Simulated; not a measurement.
## Notes on MgPt

```xyz
2
Lattice="3.1563 0.0474 -0.0190 0.0474 3.1895 -0.1120 -0.0190 -0.1120 3.2295" Properties=species:S:1:pos:R:3 pbc="T T T"
Pt    1.6369    1.6618    1.5163
Mg    3.1968    3.2295   -0.0955
```

The numbers come from plane-wave PAW DFT: r2SCAN, no spin polarisation, 500 eV, 6×6×6 (shifted by 0.5, 0.5, 0.5 steps) k points, fermi-dirac occupations (width 0.1 eV). Nothing was relaxed.

Question: What does the stress say?

Answer: The pressure is -5.2 GPa (compression positive), so with the atoms held at these fractions the cell would first shrink. The principal stresses -10.4, -5.2, 0.0 GPa differ, so its shape would change too.

Question: Give the Bader charges.

Answer: Bader charges in e: Mg +1.63, Pt -1.63. In the mean Mg gives up most and Pt takes most.

Question: Metal or insulator?

Answer: It is a metal, with about 0.22 states/eV a cell as the mean within 0.25 eV of the Fermi level, mostly Pt s (40 %), Pt d (30 %) and Mg s (13 %).

Question: What do density and ELF say about some of the short contacts?

Answer: Pt–Mg at 2.67 Å: least valence density 0.18 e/Å³ and ELF 0.08 there. These are pseudo-fields; inside the PAW spheres they differ from the all-electron ones.

Origin: a known structure type with other elements, at an estimated volume, so it need not be a known compound. Caveats: the k mesh is coarse if the cell is a metal.

Timing: the run behind this (2 atoms in its input) took 16 s (wall time) on one thread (processor not recorded). Command: `dft run input.yaml --threads 1 --pin off --max-ram 2560MiB --backend cpu --events-out ev --progress --plain --runs-dir out`. The program was a development build.
